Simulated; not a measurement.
# Zr2Al, single point

Zr2Al is taken as a generated cell with substituted elements and displaced atoms (not relaxed), 6 atoms in the cell.

Theory: DFT, PBE, PAW, plane waves, scalar-relativistic.

The input:

```yaml
crystal:
  lattice:
    - [-3.051295, 3.049146, 2.590571]
    - [3.07955, -3.041245, 2.61446]
    - [3.104828, 3.094778, -2.581297]
  atoms:
    - { symbol: Al, position: [0.257066, 0.266434, 0.019004] }
    - { symbol: Al, position: [0.767672, 0.757881, 0.015858] }
    - { symbol: Zr, position: [0.651176, 0.136478, 0.831422] }
    - { symbol: Zr, position: [0.161405, 0.337972, 0.511206] }
    - { symbol: Zr, position: [0.320452, 0.82384, 0.147244] }
    - { symbol: Zr, position: [0.825687, 0.65496, 0.503536] }
hamiltonian:
  xc: pbe
  pseudopotentials: { kind: paw }
basis:
  ecutwfc: 420
kpoints:
  mp_grid: { grid: [5, 5, 5] }
scf:
  occupations: { method: fermi_dirac, width: 0.1 }
  lower_state_search: "off"
  algorithm: density_mixing
  max_iter: 100
  mixing: { algorithm: anderson, ndim: 4, beta: 0.02, preconditioner: none }
output:
  forces: true
  stress: true
```

The run was started with:
```sh
dft run input.yaml --threads 2 --pin off --max-ram 5120MiB --backend cpu --events-out ev --progress --plain --runs-dir out
```

Program output, abridged:

```
Pseudopotentials: kind: paw
Pseudopotential: Al, paw, valence charge 3, recommended cutoff 420 eV (normal), Al.paw
Pseudopotential: Zr, paw, valence charge 12, recommended cutoff 420 eV (normal), Zr.paw
Functional definition: PBE
Crystal: 6 atoms, lattice volume = 98.876 Å³
Basis set: ecut = 420 eV, 1945 PW (Γ), exchange–correlation on 72×72×72 points (8 copies of the dense FFT grid, shifted against one another)
Bands: 33, of which v1, the nominal top of the filled ones, is band 27 counted from 1 (26 counted from 0)
Symmetry: 1 space group operations
Space group: P1 (ITA 1), of the structure as read, at distance tolerance 4.6e-5 Å
k-points: 63 of 125 (time reversal used)
Non-local potential: Al, projectors of the file, l = 0: 2, l = 1: 2, l = 2: 1
Non-local potential: Zr, projectors of the file, l = 0: 3, l = 1: 2, l = 2: 2, l = 3: 2
Initial density: superposition of atomic densities (neutral atoms: chi_scale 0, normalization atom), corrected by the library's trained network
Initial wavefunctions: pseudopotential atomic-orbital guess
Functional: x = pbe(κ = 0.804, μ = 0.2195149727645171), c = pbe(β = 0.06672455060314922)
SCF iter   1: F=—  HF=-17808.616692 eV  |F-HF|=—  |Δ(HF+E_count)|=         —  Δρ=4.68e-3  dr2=2.38e-2  ethr=1.77e-3  ⟨swp⟩=5.8  Hψ=8784  notcnv=0
SCF iter   2: F=—  HF=-17808.615797 eV  |F-HF|=—  |Δ(HF+E_count)|=   8.95e-4  Δρ=4.49e-3  dr2=2.06e-2  ethr=4.41e-5  ⟨swp⟩=1.0  Hψ=2583  notcnv=0  κ⁻¹=1.0e0(r=1)
SCF iter   3: F=—  HF=-17808.614268 eV  |F-HF|=—  |Δ(HF+E_count)|=   1.53e-3  Δρ=3.46e-3  dr2=9.07e-3  ethr=3.81e-5  ⟨swp⟩=1.0  Hψ=2080  notcnv=0  κ⁻¹=5.5e-4(r=2)
SCF iter   4: F=—  HF=-17808.614151 eV  |F-HF|=—  |Δ(HF+E_count)|=   1.17e-4  Δρ=3.22e-3  dr2=7.97e-3  ethr=1.68e-5  ⟨swp⟩=1.0  Hψ=2079  notcnv=0  κ⁻¹=3.7e-4(r=3)
SCF iter   5: F=—  HF=-17808.613685 eV  |F-HF|=—  |Δ(HF+E_count)|=   4.66e-4  Δρ=1.30e-3  dr2=1.12e-3  ethr=1.48e-5  ⟨swp⟩=2.2  Hψ=2912  notcnv=0  κ⁻¹=3.4e-6(r=3)
SCF iter   6: F=—  HF=-17808.613678 eV  |F-HF|=—  |Δ(HF+E_count)|=   7.24e-6  Δρ=1.17e-3  dr2=9.14e-4  ethr=2.08e-6  ⟨swp⟩=1.0  Hψ=2081  notcnv=0  κ⁻¹=6.5e-5(r=3)
SCF iter   7: F=—  HF=-17808.613625 eV  |F-HF|=—  |Δ(HF+E_count)|=   5.34e-5  Δρ=6.32e-4  dr2=2.72e-4  ethr=1.69e-6  ⟨swp⟩=2.1  Hψ=2548  notcnv=0  κ⁻¹=2.4e-2(r=3)
[... 23 iterations left out ...]
SCF iter  31: F=—  HF=-17808.613621 eV  |F-HF|=—  |Δ(HF+E_count)|=   3.15e-8  Δρ=1.26e-5  dr2=2.90e-7  ethr=7.50e-10  ⟨swp⟩=1.0  Hψ=2079  notcnv=0  κ⁻¹=2.7e-3(r=3)
SCF iter  32: F=—  HF=-17808.613621 eV  |F-HF|=—  |Δ(HF+E_count)|=   8.76e-9  Δρ=1.23e-5  dr2=2.55e-7  ethr=5.38e-10  ⟨swp⟩=1.0  Hψ=2079  notcnv=0  κ⁻¹=6.0e-3(r=3)
SCF iter  33: F=—  HF=-17808.613620 eV  |F-HF|=—  |Δ(HF+E_count)|=   2.93e-8  Δρ=1.34e-5  dr2=1.58e-7  ethr=4.73e-10  ⟨swp⟩=1.0  Hψ=2079  notcnv=0  κ⁻¹=1.8e-4(r=3)
SCF iter  34: F=—  HF=-17808.613620 eV  |F-HF|=—  |Δ(HF+E_count)|=   6.97e-9  Δρ=1.32e-5  dr2=1.43e-7  ethr=2.93e-10  ⟨swp⟩=1.0  Hψ=2079  notcnv=0  κ⁻¹=1.4e-3(r=3)
SCF iter  35: F=—  HF=-17808.613620 eV  |F-HF|=—  |Δ(HF+E_count)|=   1.18e-8  Δρ=1.31e-5  dr2=1.23e-7  ethr=2.65e-10  ⟨swp⟩=1.0  Hψ=2079  notcnv=0  κ⁻¹=3.6e-3(r=3)
SCF iter  36: F=—  HF=-17808.613620 eV  |F-HF|=—  |Δ(HF+E_count)|=   8.73e-9  Δρ=1.35e-5  dr2=1.10e-7  ethr=2.29e-10  ⟨swp⟩=1.0  Hψ=2079  notcnv=0  κ⁻¹=7.9e-4(r=3)
SCF iter  37: F=-17808.613620 eV  HF=-17808.613620 eV  |F-HF|=1.79e-8  |Δ(HF+E_count)|=   1.09e-8  Δρ=1.40e-5  dr2=9.09e-8  ethr=1.85e-10  ⟨swp⟩=3.0  Hψ=5665  notcnv=0
SCF 1 converged in 37 iterations: F = -17808.613620 eV  dr2 = 9.09e-8
  greatest PAW one-centre occupation: 0.996 electrons in one spin orbital (limit 2), on the Zr atom at site 4 (counted from 0), in its partial waves of l = 0
SCF converged after 37 iterations
Stability not checked: this state was not tested for a lower state beside it, because the mixer in use, unlike msr1, does not test its closes by its own steps (another_mixer; see scf.mixing.algorithm and scf.lower_state_search)
Free energy (F): -17808.613620 eV
Harris-Foulkes:  -17808.613620 eV  (|F-HF|=1.79e-8)
Internal energy: -17808.380258 eV  (E = F + TS)
E sigma→0 (E₀):  -17808.496939 eV
Entropy (-TS):   -0.233362 eV (-38.894 meV/atom)
Fermi energy:    15.502132 eV
--- Per-component energies (eV) ---
  E_band       = -208.837052
  E_kinetic    = 1418.672259
  E_local      = -2390.175784  (includes V_loc(G=0)·N_el)
  E_nonlocal   = 349.765350
  E_hartree    = 794.094313
  E_xc         = -740.797923
  E_vxc        = -841.119508  (∫ρ·V_xc dr)
  E_paw        = -12755.820286  (= ΣΔE_a)
  E_vpaw       = -334.167867  (= ΣTr[D̂ρ^β])
  E_aug_tail   = 0.000094  (compensation charges beyond the density's cutoff)
  E_ewald      = -4484.118281
  E_smearing   = -0.233362  (= −TS)
  E_closure    = 0.000000  (closes the sum)
  Σ components = -17808.613620   (vs F -17808.613620, Δ=0.00e0)
--- Forces (eV/Å), atoms counted from 1 ---
  atom   1  Al    -0.83264995    -0.30711085    -0.34659073
  atom   2  Al    -0.27183956    -0.16172815    -1.17791567
  atom   3  Zr    -0.64136794    -2.21573210     0.73615856
  atom   4  Zr     1.00582465    -0.99028180    -0.03006193
  atom   5  Zr     1.57491843     2.09344860     0.33111430
  atom   6  Zr    -0.83488643     1.58139755     0.48729795
  max |Σ_I F_I| component: 6.75e-6 eV/Å
--- Stress (GPa, compression-positive) ---
       42.107508      -2.709425      -1.750597
       -2.709425      45.619772      -0.377042
       -1.750597      -0.377042      37.544803
  P = ⅓ Tr σ = 41.7574 GPa (417.574 kbar)
```

The run took 31 s on 2 threads of Arm Neoverse V2 (shared host), peak memory 0.42 GiB.
